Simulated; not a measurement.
ScGa₃ in the AuCu3-type structure

Method: PBE with spin–orbit coupling; two-component spinors; PAW, 420 eV, 8×8×8 k-mesh, Gaussian smearing of 0.05 eV. The datasets are the program's generated set soft_2.

```xyz
4
Lattice="4.1236 0.0000 0.0000 0.0000 4.1236 0.0000 0.0000 0.0000 4.1236" Properties=species:S:1:pos:R:3 pbc="T T T"
Sc    0.0000    0.0000    0.0000
Ga    0.0000    2.0618    2.0618
Ga    2.0618    2.0618    0.0000
Ga    2.0618    0.0000    2.0618
```

The start was a prototype's sites filled with these elements; the Crystallography Open Database holds the compound in this structure.

The run above is the reference. The same cell was run again with other input settings; several of them aren't fit for production, so the rows show the settings' effect and aren't properties of the material.

| keys changed | outcome | ΔE (meV/atom) | P (GPa) | gap on the mesh (eV) | cell moment (μB) | largest force component (eV/Å) | SCF iterations | rough core-seconds | new warnings |
| --- | --- | --- | --- | --- | --- | --- | --- | --- | --- |
| none (reference) | converged | 0.0 | 0.0 | metal | 0.00 (no moment typed) | 0.000 | – | – | – |
| kpoints.mp_grid.shift: [0.5, 0.5, 0.5]; scf.mixing.preconditioner: "kerker" | converged | 6.1 | -0.4 | metal | 0.00 (no moment typed) | 0.000 | 10 | 20 | – |
| scf.occupations.width: 0.05 → 0.005; scf.convergence.dr2_threshold: 0.0001 | converged | 0.1 | 0.0 | metal | 0.00 (no moment typed) | 0.000 | 7 | 27 | force scf threshold loose; stress scf threshold loose |
| scf.lower_state_search: "full"; scf.occupations.method: "gaussian" → "cold" | converged | 0.1 | 0.0 | metal | 0.00 (no moment typed) | 0.000 | 9 | 40 | stability check not made |

These changes also left energy (to 0.1 meV/atom), pressure, gap, moment and forces as in the reference: basis.ecutrho_ratio: 4 → 12 | scf.algorithm: "density_mixing" | scf.lower_state_search: "off".

ΔE is the energy with the smearing extrapolated to zero. It is left out where the change alters the Hamiltonian or the spin treatment. The varied runs start from atomic densities (corrected by the program's trained start where that serves), with the default search for lower states unless a row changes it.

What happens with these changes: scf.occupations.method: "gaussian" → "fermi_dirac"; scf.occupations.width: 0.05 → 0.15; accuracy: "medium"?

outcome converged, ΔE (meV/atom) 0.9, P (GPa) 0.0, gap on the mesh (eV) metal, cell moment (μB) 0.00 (no moment typed), largest force component (eV/Å) 0.000, SCF iterations 9, rough core-seconds 50.

What happens with these changes: scf.occupations.width: 0.05 → 0.005; kpoints.mp_grid.grid: [8, 8, 8] → [4, 4, 4]?

outcome converged, ΔE (meV/atom) -3.4, P (GPa) 0.9, gap on the mesh (eV) metal, cell moment (μB) 0.00 (no moment typed), largest force component (eV/Å) 0.000, SCF iterations 9, rough core-seconds 10.

Changing scf.algorithm only steers the path to self-consistency, so the energy stays within 0.5 meV/atom.

1 further run (cut off, refused for memory, with changed atoms or starts, or in doubt) is left out.

Hardware used for the timed runs behind this: 4 threads of Arm Neoverse V1. The hosts were shared, and the program was a development build.
